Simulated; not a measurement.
# Rb₂S (antifluorite) under strain

Rb₂S (antifluorite), relaxed with r2SCAN. The symmetry is Fm-3m (No. 225, cubic); a = 7.769 Å in the conventional setting, 39.08 Å³ an atom. S has 8 Rb at 3.36 Å; Rb has 4 S at 3.36 Å.

The axes x, y and z are those of this cell:
```
CELL_PARAMETERS angstrom
0.00000 3.88448 3.88448
3.88448 0.00000 3.88448
3.88448 3.88448 0.00000
ATOMIC_POSITIONS crystal
S 0.00000 0.00000 0.00000
Rb 0.25000 0.25000 0.25000
Rb 0.75000 0.75000 0.75000
```

Unstrained: With PBE the valence top lies at X and the conduction bottom at Γ, 2.015 eV higher; the smallest vertical gap, at Γ, is 2.387 eV. r2SCAN gives an indirect gap of 2.361 eV, from X to Γ; the least direct gap is 2.732 eV at Γ. HSE06 gives an indirect gap of 2.917 eV, from X to Γ; the least direct gap is 3.295 eV at Γ. Meshes: PBE 6×6×6, r2SCAN 6×6×6, HSE06 4×4×4. Strains are changes of length per length. After each strain the atoms were relaxed again with r2SCAN within the symmetry that the strain leaves, so tilts or polar shifts that break it weren't tested; points keep the names that they have in the unstrained zone. (Simulation; spin polarisation is off.)

Changes of the least gap in eV (an overlap counts as a negative gap):

| strain | volume change (%) | space group | PBE | r2SCAN | HSE06 | energy rise, r2SCAN (meV/atom) |
| --- | --- | --- | --- | --- | --- | --- |
| isotropic +3.04 % on every length | +9.4 | Fm-3m | -0.189 | -0.184 | -0.216 | 15.8 |
| epitaxial -1.17 % in the xy plane, free normal strain +0.94 % | -1.4 | I4/mmm | +0.020 | +0.020 | +0.023 | 1.1 |
| biaxial -1.58 % in x and y, z held | -3.1 | I4/mmm | +0.061 | +0.059 | +0.069 | 2.7 |

Isotropic +3.04 % on every length. HSE06: the gap goes from 2.917 to 2.701 eV (-0.216 eV). Stress change with r2SCAN, compression positive: xx -1.29, yy -1.29, zz -1.29 GPa. For HSE06, dE_g/d ln V = -2.4 eV over this step.

Epitaxial -1.17 % in the xy plane, free normal strain +0.94 %. HSE06: the gap goes from 2.917 to 2.940 eV (+0.023 eV). Stress change with r2SCAN, compression positive: xx +0.39, yy +0.39, zz -0.01 GPa.

Biaxial -1.58 % in x and y, z held. HSE06: the gap goes from 2.917 to 2.986 eV (+0.069 eV). Stress change with r2SCAN, compression positive: xx +0.70, yy +0.70, zz +0.40 GPa.

The meshes of the hybrids are coarse, so their gaps aren't converged to the digits shown.

Cost: 15 timed runs behind this (inputs of 3 atoms) needed 1 to 62 s of wall time each (median 4.7 s), on 2 to 4 threads of Intel Xeon Platinum 8375C (Ice Lake), where recorded. Of these: PBE single point (3 runs), 1 to 1.3 s each on 4 threads; PBE band structure, 2.6 s on 2 threads; r2SCAN single point (4 runs), 2.4 to 4.7 s each on 2 to 4 threads; PBE relaxation, 5.7 s on 2 threads; r2SCAN relaxation, 14 s on 2 threads; HSE06 single point (4 runs), 22 to 62 s each on 2 to 4 threads. Launch command of the longest: `dft run input.yaml --threads 2 --pin off --max-ram 2211MiB --backend cpu --events-out ev --progress --plain --runs-dir out`. The times give a sense of scale, and aren't a controlled comparison. Some hosts were shared, and the program was a development build.
